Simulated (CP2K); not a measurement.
# SnCl2 at PBE/SZV: moving one setting at a time, part 2 of 2

Aim: start from a run with usual settings and see what each changed setting does to the results.

CP2K 2026.2. Earlier steps stand in the parts before.

## (6) Change: KPOINTS = 3x3x3

File run.inp:

```
&GLOBAL
 PROJECT run
 RUN_TYPE ENERGY_FORCE
 PRINT_LEVEL LOW
&END GLOBAL
&FORCE_EVAL
 METHOD QS
 STRESS_TENSOR ANALYTICAL
 &DFT
  BASIS_SET_FILE_NAME BASIS_MOLOPT
  POTENTIAL_FILE_NAME GTH_POTENTIALS
  &QS
   EXTRAPOLATION USE_GUESS
  &END QS
  &MGRID
   CUTOFF 350
   REL_CUTOFF 50
  &END MGRID
  &XC
   &XC_FUNCTIONAL PBE
   &END XC_FUNCTIONAL
  &END XC
  &KPOINTS
   SCHEME MONKHORST-PACK 3 3 3
   SYMMETRY F
   FULL_GRID F
  &END KPOINTS
  &SCF
   ADDED_MOS 9
   EPS_SCF 1e-6
   MAX_SCF 80
   &DIAGONALIZATION
   &END DIAGONALIZATION
   &MIXING
    METHOD BROYDEN_MIXING
    ALPHA 0.3
   &END MIXING
   &SMEAR
    METHOD FERMI_DIRAC
    ELECTRONIC_TEMPERATURE [K] 232
   &END SMEAR
   &PRINT
    &ITERATION_INFO
    &END ITERATION_INFO
   &END PRINT
  &END SCF
  &PRINT
   &BAND_STRUCTURE
    FILE_NAME bands.bs
    ADDED_MOS 6
    &KPOINT_SET
     UNITS B_VECTOR
     SPECIAL_POINT 0.00000000 0.00000000 0.00000000
     NPOINTS 0
    &END KPOINT_SET
    &KPOINT_SET
     UNITS B_VECTOR
     SPECIAL_POINT 0.50000000 0.00000000 0.00000000
     NPOINTS 0
    &END KPOINT_SET
    &KPOINT_SET
     UNITS B_VECTOR
     SPECIAL_POINT 0.33333333 0.33333333 0.00000000
     NPOINTS 0
    &END KPOINT_SET
    &KPOINT_SET
     UNITS B_VECTOR
     SPECIAL_POINT 0.00000000 0.00000000 0.50000000
     NPOINTS 0
    &END KPOINT_SET
    &KPOINT_SET
     UNITS B_VECTOR
     SPECIAL_POINT 0.50000000 0.00000000 0.50000000
     NPOINTS 0
    &END KPOINT_SET
    &KPOINT_SET
     UNITS B_VECTOR
     SPECIAL_POINT 0.33333333 0.33333333 0.50000000
     NPOINTS 0
    &END KPOINT_SET
   &END BAND_STRUCTURE
  &END PRINT
 &END DFT
 &SUBSYS
  &CELL
   A 4.23027433 0.00000000 0.00000000
   B -2.11513717 3.66352504 0.00000000
   C -0.00000000 0.00000000 5.73427314
  &END CELL
  &COORD
   SCALED
   Sn 0.00000000 0.00000000 -0.00000000
   Cl 0.33333333 0.66666667 0.25955203
   Cl 0.66666667 0.33333333 0.74044797
  &END COORD
  &KIND Sn
   BASIS_SET SZV-MOLOPT-SR-GTH
   POTENTIAL GTH-PBE
  &END KIND
  &KIND Cl
   BASIS_SET SZV-MOLOPT-SR-GTH
   POTENTIAL GTH-PBE
  &END KIND
 &END SUBSYS
 &PRINT
  &STRESS_TENSOR
  &END STRESS_TENSOR
  &FORCES
  &END FORCES
 &END PRINT
&END FORCE_EVAL
```

Started as:

```bash
$ cp2k.psmp -i run.inp
```

Output, shortened:

```text
[...]
 CP2K| version string:                                       CP2K version 2026.2
[...]
                             - Atoms:                                          3
[...]
                             - Spherical basis functions:                     12
[...]
 Number of electrons:                                                         18
[...]
     1 NoMix/Diag. 0.30E+00    0.2     2.33494452       -33.3470332070 -3.33E+01
[...]
    12 Broy./Diag. 0.30E+00    0.3     0.00000033       -33.4616812620 -2.68E-07
  *** SCF run converged in    12 steps ***
[...]
  Overlap energy of the core charge distribution:               0.00000000000438
  Self energy of the core charge distribution:                -74.88789372428897
  Core Hamiltonian energy:                                     17.92311458030283
  Hartree energy:                                              30.48970020718291
  Exchange-correlation energy:                                 -6.98660232523530
  Electronic entropic energy:                                  -0.00000000000000
  Fermi energy:                                                 0.09930113269464
  Total energy:                                               -33.46168126203417
  Total energy (extrapolated to T->0):                        -33.46168126203417
[...]
 ENERGY| Total FORCE_EVAL ( QS ) energy [hartree]            -33.461691947370177
 FORCES| Atomic forces [hartree/bohr]
 FORCES|   Atom     x               y               z               |f|
 FORCES|      1  2.22774485E-15 -1.03445651E-15 -5.71527907E-08   5.71527907E-08
 FORCES|      2  3.71692033E-09 -2.33741934E-09  1.08013833E-02   1.08013833E-02
 FORCES|      3 -3.71692349E-09  2.33743790E-09 -1.08013262E-02   1.08013262E-02
 FORCES| Sum    -9.35230478E-16  1.75229180E-14  8.01597851E-12
 FORCES| Total atomic force                                       8.01599771E-12
 STRESS| Analytical stress tensor [bar]
 STRESS|                        x                   y                   z
 STRESS|      x        6.06605145445E+04  -1.10660822325E-01   7.02076473309E-03
 STRESS|      y       -1.10660822325E-01   6.06603855936E+04  -4.64623099538E-03
 STRESS|      z        7.02076473309E-03  -4.64623099538E-03   4.30796520148E+04
 STRESS| 1/3 Trace                                             5.48001840510E+04
 STRESS| Determinant                                           1.58519773449E+14
[...]
```

Run time: 4 s. Hardware: 2 threads of Arm Neoverse N1, shared host; peak memory 0.23 GiB.

Against the reference run the gap moves by -0.01 eV and the energy by +7.0 meV/atom.

## (7) Change: ELECTRONIC_TEMPERATURE = 50

Changes to run.inp since step 6:

```diff
@@ -23,3 +23,3 @@
   &KPOINTS
-   SCHEME MONKHORST-PACK 3 3 3
+   SCHEME MONKHORST-PACK 5 5 5
    SYMMETRY F
@@ -39,3 +39,3 @@
     METHOD FERMI_DIRAC
-    ELECTRONIC_TEMPERATURE [K] 232
+    ELECTRONIC_TEMPERATURE [K] 50
    &END SMEAR
```

Started as:

```bash
$ cp2k.psmp -i run.inp
```

Output, shortened:

```text
[...]
 CP2K| version string:                                       CP2K version 2026.2
[...]
                             - Atoms:                                          3
[...]
                             - Spherical basis functions:                     12
[...]
 Number of electrons:                                                         18
[...]
     1 NoMix/Diag. 0.30E+00    0.3     0.57502375       -33.3470332070 -3.33E+01
[...]
    12 Broy./Diag. 0.30E+00    0.3     0.00000032       -33.4624511377  3.25E-07
  *** SCF run converged in    12 steps ***
[...]
  Overlap energy of the core charge distribution:               0.00000000000438
  Self energy of the core charge distribution:                -74.88789372428897
  Core Hamiltonian energy:                                     17.91706109785339
  Hartree energy:                                              30.49349631196660
  Exchange-correlation energy:                                 -6.98511482320597
  Electronic entropic energy:                                  -0.00000000000000
  Fermi energy:                                                 0.10324434576842
  Total energy:                                               -33.46245113767057
  Total energy (extrapolated to T->0):                        -33.46245113767057
[...]
 ENERGY| Total FORCE_EVAL ( QS ) energy [hartree]            -33.462459531132296
 FORCES| Atomic forces [hartree/bohr]
 FORCES|   Atom     x               y               z               |f|
 FORCES|      1  1.98798199E-15 -6.50764405E-16 -9.10111619E-08   9.10111619E-08
 FORCES|      2  3.70053956E-09 -2.32526217E-09  1.05679552E-02   1.05679552E-02
 FORCES|      3 -3.70054145E-09  2.32527772E-09 -1.05678642E-02   1.05678642E-02
 FORCES| Sum     9.84295360E-17  1.49015454E-14  1.17417517E-11
 FORCES| Total atomic force                                       1.17417611E-11
 STRESS| Analytical stress tensor [bar]
 STRESS|                        x                   y                   z
 STRESS|      x        5.97501901641E+04  -1.10316281071E-01   7.04445560478E-03
 STRESS|      y       -1.10316281071E-01   5.97500616222E+04  -4.65249901316E-03
 STRESS|      z        7.04445560478E-03  -4.65249901316E-03   4.30623360746E+04
 STRESS| 1/3 Trace                                             5.41875292870E+04
 STRESS| Determinant                                           1.53735879022E+14
[...]
```

Run time: 5.1 s. Hardware: 2 threads of Arm Neoverse N1, shared host; peak memory 0.23 GiB.

Against the reference run the gap moves by 0.00 eV and the energy by 0.0 meV/atom.

## (8) Change: ELECTRONIC_TEMPERATURE = 20000

Changes to run.inp since step 7:

```diff
@@ -39,3 +39,3 @@
     METHOD FERMI_DIRAC
-    ELECTRONIC_TEMPERATURE [K] 50
+    ELECTRONIC_TEMPERATURE [K] 20000
    &END SMEAR
```

Started as:

```bash
$ cp2k.psmp -i run.inp
```

Output, shortened:

```text
[...]
 CP2K| version string:                                       CP2K version 2026.2
[...]
                             - Atoms:                                          3
[...]
                             - Spherical basis functions:                     12
[...]
 Number of electrons:                                                         18
[...]
     1 NoMix/Diag. 0.30E+00    0.2     0.23838759       -33.3470332070 -3.33E+01
[...]
    10 Broy./Diag. 0.30E+00    0.3     0.00000057       -33.6292349829  6.93E-06
  *** SCF run converged in    10 steps ***
[...]
  Overlap energy of the core charge distribution:               0.00000000000438
  Self energy of the core charge distribution:                -74.88789372428897
  Core Hamiltonian energy:                                     18.00962456133731
  Hartree energy:                                              30.57876767704168
  Exchange-correlation energy:                                 -6.93427362440934
  Electronic entropic energy:                                  -0.39545992715323
  Fermi energy:                                                 0.13214959238362
  Total energy:                                               -33.62923498294766
  Total energy (extrapolated to T->0):                        -33.43150501937105
[...]
 ENERGY| Total FORCE_EVAL ( QS ) energy [hartree]            -33.629228025473232
 FORCES| Atomic forces [hartree/bohr]
 FORCES|   Atom     x               y               z               |f|
 FORCES|      1  2.84783982E-15 -2.24449447E-15 -3.81602368E-08   3.81602368E-08
 FORCES|      2  3.06001613E-09 -1.96020247E-09  3.43265139E-02   3.43265139E-02
 FORCES|      3 -3.06001453E-09  1.96021831E-09 -3.43264757E-02   3.43264757E-02
 FORCES| Sum     4.44608530E-15  1.35984379E-14  7.11101317E-12
 FORCES| Total atomic force                                       7.11102756E-12
 STRESS| Analytical stress tensor [bar]
 STRESS|                        x                   y                   z
 STRESS|      x        1.55815402256E+05  -1.12851398265E-01   8.86153948668E-03
 STRESS|      y       -1.12851398265E-01   1.55815271485E+05  -5.68899886287E-03
 STRESS|      z        8.86153948668E-03  -5.68899886287E-03   1.09863004338E+05
 STRESS| 1/3 Trace                                             1.40497892693E+05
 STRESS| Determinant                                           2.66730007433E+15
[...]
```

Wall time 4.4 s (2 threads of Arm Neoverse N1, shared host); peak memory 0.23 GiB.

Against the reference run the gap moves by +0.69 eV and the energy by -1512.7 meV/atom. At a high electronic temperature the free energy holds a large −TS term.

## (9) Results

This closing draws on all 2 parts.

| change | ends | gap (eV) | energy (meV/atom) | pressure (GPa) | time |
| --- | --- | --- | --- | --- | --- |
| none | converged | 1.76 | 0 | 5.4 | 5 s |
| KPOINTS = 4x4x4 | converged | 0.00 | -0.4 | 0.0 | 4.4 s |
| EPS_SCF = 1e-9 | converged | 0.00 | 0.0 | 0.0 | 7.3 s |
| XC_FUNCTIONAL = BP | converged | +0.01 | – | +0.2 | 4.9 s |
| KPOINTS = 3x3x3 | converged | -0.01 | +7.0 | +0.1 | 4 s |
| ELECTRONIC_TEMPERATURE = 50 | converged | 0.00 | 0.0 | 0.0 | 5.1 s |
| ELECTRONIC_TEMPERATURE = 20000 | converged | +0.69 | -1512.7 | +8.6 | 4.4 s |

The first row holds values, the others changes from it. Keys are the program's: temperature in eV (tblite) or K (CP2K), cutoffs in Ry, CUTOFP in Å. Among the numerical settings, ELECTRONIC_TEMPERATURE = 20000 moves the energy most (-1512.7 meV/atom). The changed runs test settings; they are no properties of the crystal.
